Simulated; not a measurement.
Level of theory: DFT PBE, scalar-relativistic, plane waves, PAW. The final run on the 8-atom cell used 420 eV, a Γ-centred 12×12×4 mesh, 0.10 eV smearing and collinear spin.

The zero of energy is the elements' standard structures at the same level (N₂ as a molecule); no fitted shifts are applied.

Problem. Propose a candidate for a hexagonal metal made of N, Ta and Ti, with a formation energy near −1.20 eV/atom and a density near 12.58 g/cm³, in a cell of 8 atoms. Its symmetry should be P-6m2 (No. 187).

Solution. Ta₃TiN₄, space group P-6m2 (No. 187). Around Ti lie 6 N at 2.20 Å, 2 Ta at 2.79 Å and 6 Ti at 2.94 Å; Ta on a site of symmetry -6m2 is surrounded by 6 N at 2.23 Å and 8 Ta at 2.90–2.94 Å; Ta on a site of symmetry 3m has 6 N at 2.20–2.24 Å, 1 Ti at 2.79 Å and 7 Ta at 2.90–2.94 Å; N on its first site has 6 Ta at 2.23–2.24 Å; 1 more site not described.

```cif
data_structure
_symmetry_space_group_name_H-M 'P 1'
_symmetry_Int_Tables_number 1
_cell_length_a 2.9427
_cell_length_b 2.9427
_cell_length_c 11.3826
_cell_angle_alpha 90.000
_cell_angle_beta 90.000
_cell_angle_gamma 120.000
_cell_volume 85.36
loop_
_atom_site_label
_atom_site_type_symbol
_atom_site_fract_x
_atom_site_fract_y
_atom_site_fract_z
_atom_site_occupancy
Ti1 Ti 0.33333 0.66667 0.50000 1
Ta1 Ta 0.33333 0.66667 0.00000 1
Ta2 Ta 0.33333 0.66667 0.25496 1
Ta3 Ta 0.33333 0.66667 0.74504 1
N1 N 0.00000 0.00000 0.87328 1
N2 N 0.00000 0.00000 0.12672 1
N3 N 0.00000 0.00000 0.37788 1
N4 N 0.00000 0.00000 0.62212 1
```

- Volume per atom: 10.67 Å³
- Density: 12.58 g/cm³
- Formation energy: −1.20 eV/atom
- Gap on the 12×12×4 mesh of the 8-atom cell: 0 eV (a metal)
- Net moment per atom: 0.00 μB
- Moment by site: all under 0.1 μB

The structure comes from a generated guess, relaxed at this level; another structure or a mixture of phases may lie lower. The answer needn't be unique; the calculation gave this one.

These runs have no spin–orbit coupling, which can matter for Ta. A structure relaxed within its symmetry needn't be a true minimum. Site moments count only spheres around the atoms; the net moment includes the space between them.

Wall time of the runs with 8 atoms in the input, where recorded: PBE single point, 42 s; PBE cell relaxation (2 runs), 3 to 10 min each. They ran on one thread of AMD EPYC (Zen 3). Launch command: `dft run input.yaml --threads 1 --pin off --max-ram 2560MiB --backend cpu --events-out ev --progress --plain --runs-dir out`. The times give a sense of scale, and aren't a controlled comparison. The hosts were shared, so the times are rough. The program was a development build.
